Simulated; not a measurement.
## OsSb₂ (CdI2-type structure)

Level of theory: DFT, PBE, scalar-relativistic, no spin polarisation; plane waves to 420 eV with PAW datasets, Γ-centred 10×10×6 mesh, 0.05 eV Gaussian smearing; PAW files: the program's generated set soft_2.

```xyz
3
Lattice="3.7091 0.0000 0.0000 -1.8545 3.2122 0.0000 0.0000 0.0000 5.8889" Properties=species:S:1:pos:R:3 pbc="T T T"
Os    0.0000    0.0000    0.0000
Sb    0.0000    2.1414    1.6157
Sb    1.8545    1.0707    4.2731
```

The start was a prototype's sites filled with these elements. The Crystallography Open Database lists the compound in space group Pnnm, so this is a trial structure.

The cell is relaxed to zero pressure at this level.

The cell has space group P-3m1 (read at 0.01 Å). In it the stress is 0.00, 0.00, 0.00, 0.00, 0.00, 0.00 GPa and the largest force component 0.000 eV/Å. Each change below starts from this cell, without further relaxation. Stress is in GPa, positive in compression, in the order xx, yy, zz, yz, xz, xy; energies are counted from the cell above and are free energies with the smearing's entropy, which match forces and stress in a metal.

Problem. What happens when atom 1 (Os) is moved by 0.08 Å along y?

Solution. The energy changes by 20.6 meV per cell, and the force on it along the shift is -0.520 eV/Å (−F/u = 6.50 eV/Å²). Stress: 0.18, 0.36, 0.29, 0.26, 0.00, 0.00.
```
atom  Fx (eV/Å)      Fy      Fz
 Os1      0.000  -0.520  -0.007
 Sb2      0.000   0.298   0.037
 Sb3      0.000   0.223  -0.030
```
In a harmonic crystal the energy would rise by −½F·u = ½ × 6.50 × 0.08² eV = 20.8 meV, which matches.

Problem. One atom was moved along a Cartesian axis, and these forces appeared. Which atom, and about how far?
| atom | Fx (eV/Å) | Fy | Fz |
| --- | --- | --- | --- |
| Os1 | 0.000 | 0.294 | 0.052 |
| Sb2 | 0.000 | 0.121 | 0.000 |
| Sb3 | 0.000 | -0.414 | -0.053 |

Solution. Atom 3 (Sb) is moved by 0.08 Å along y; the energy changes by 16.0 meV per cell.

Problem. A single strain component, atoms carried along, gave the stress -0.88, -1.43, -0.93, -0.40, 0.00, 0.00. Which component, and about how large?

Solution. An engineering strain of 1 % in yy; the energy changes by 3.2 meV per cell.

Problem. What stress follows from an engineering strain of 2 % in xx, atoms carried along?

Solution. -2.80, -1.66, -1.79, 0.75, 0.00, 0.00 GPa; the energy changes by 12.5 meV per cell.
```tsv
atom	Fx (eV/Å)	Fy	Fz
Os1	0.000	0.000	0.000
Sb2	0.000	0.086	-0.208
Sb3	0.000	-0.086	0.208
```
The change of the stress over the strain gives a clamped-atom stiffness of about 140 GPa for this component, a secant value that lies under the elastic constant in tension and over it in compression, by several per cent for each per cent of strain.
In a harmonic crystal the energy would rise by V(½Cε² − σ₀ε), with σ₀ the stress of the unstrained cell, = 12.3 meV, which matches.

Problem. All atoms and the cell are disturbed at random:
```xyz
3
Lattice="3.7084 -0.0526 -0.0174 -1.8998 3.2180 0.0231 -0.0277 0.0263 5.9288" Properties=species:S:1:pos:R:3 pbc="T T T"
Os    0.0267    0.0274   -0.0351
Sb   -0.0484    2.1198    1.6664
Sb    1.8027    1.0445    4.3031
```
Give the energy change, the stress and the forces.

Solution. 29.1 meV per cell; stress 0.26, -0.94, -0.45, -0.52, -1.05, 0.33 GPa.
| atom | Fx (eV/Å) | Fy | Fz |
| --- | --- | --- | --- |
| Os1 | -0.316 | -0.263 | 0.575 |
| Sb2 | 0.009 | 0.077 | -0.353 |
| Sb3 | 0.307 | 0.185 | -0.222 |

Problem. All atoms and the cell are disturbed at random:
```xyz
3
Lattice="3.7628 -0.0273 0.0415 -1.9051 3.2411 -0.0125 0.0660 0.0152 5.9404" Properties=species:S:1:pos:R:3 pbc="T T T"
Os    0.0111    0.0151   -0.0172
Sb    0.0169    2.1427    1.6156
Sb    1.8957    1.0712    4.3710
```
Give the energy change, the stress and the forces.

Solution. 47.0 meV per cell; stress -1.28, -1.15, -1.16, -0.06, -3.25, 1.83 GPa.
```tsv
atom	Fx (eV/Å)	Fy	Fz
Os1	-0.188	-0.156	0.282
Sb2	-0.300	0.071	-0.063
Sb3	0.488	0.085	-0.219
```

For elements this heavy, spin–orbit coupling would shift levels and gaps; it isn't included here.

Timing: 7 timed runs behind this (PBE single point; inputs of 3 atoms) took 7.8 to 28 s of wall time each (median 18 s), on 2 threads of Arm Neoverse V1. Launch command: `dft run input.yaml --threads 2 --pin off --max-ram 2662MiB --backend cpu --events-out ev --progress --plain --runs-dir out`. The hosts were shared, so the times are rough. The program was a development build.
